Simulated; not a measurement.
Level of theory: DFT PBE, scalar-relativistic, plane waves, PAW. All cells share a 420 eV cutoff and Γ-centred k meshes spaced at most about 0.3 Å⁻¹ (2π included). No spin polarisation.

These are static total energies at zero pressure.

Two forms of Al2GaSb3 were relaxed alike.

A.

```
CELL_PARAMETERS angstrom
-2.19996 2.19996 9.32994
2.19996 -2.19996 9.32994
2.19996 2.19996 -9.32994
ATOMIC_POSITIONS crystal
Al 0.66647 0.66647 0.00000
Al 0.33353 0.33353 0.00000
Ga 0.00000 0.00000 0.00000
Sb 0.25000 0.75000 0.50000
Sb 0.91677 0.41677 0.50000
Sb 0.58323 0.08323 0.50000
```

B.

```
CELL_PARAMETERS angstrom
4.38590 0.00000 0.00000
-2.19295 3.79830 0.00000
0.00000 0.00000 21.67245
ATOMIC_POSITIONS crystal
Al 0.00000 0.00000 0.16679
Al 0.66667 0.33333 0.99988
Al 0.66667 0.33333 0.33353
Al 0.66667 0.33333 0.66661
Ga 0.00000 0.00000 0.50043
Ga 0.00000 0.00000 0.83364
Sb 0.00000 0.00000 0.29155
Sb 0.00000 0.00000 0.62494
Sb 0.00000 0.00000 0.95815
Sb 0.66667 0.33333 0.12473
Sb 0.66667 0.33333 0.45839
Sb 0.66667 0.33333 0.79156
```

Problem. Which would you expect to be lower, and how large is the difference?

Solution. A is lower, by 8 meV/atom. A has Al and Ga ordered on zinc blende sites, space group I-4m2 (No. 119), 30.1 Å³/atom and a gap of 0.60 eV on its mesh; B has Al and Ga ordered on wurtzite sites, space group P3m1 (No. 156), 30.1 Å³/atom and a gap of 0.26 eV. In A, Al has 4 Sb at 2.69–2.70 Å; around Ga lie 4 Sb at 2.69 Å; Sb on a site of symmetry -4m2 is surrounded by 4 Al at 2.70 Å; 1 more site not described. In B, Al on its first site is surrounded by 4 Sb at 2.69–2.70 Å; Ga on its first site has 4 Sb at 2.69–2.70 Å; around Sb on its first site lie 4 Al at 2.69–2.70 Å; 9 more sites not described. Both come from invented guesses.

Spin–orbit coupling, which can matter for Sb, is left out. Kohn–Sham gaps at this level usually fall short of measured ones. The missing spin–orbit coupling can work the other way here. Cells relaxed within their symmetry can be saddle points.
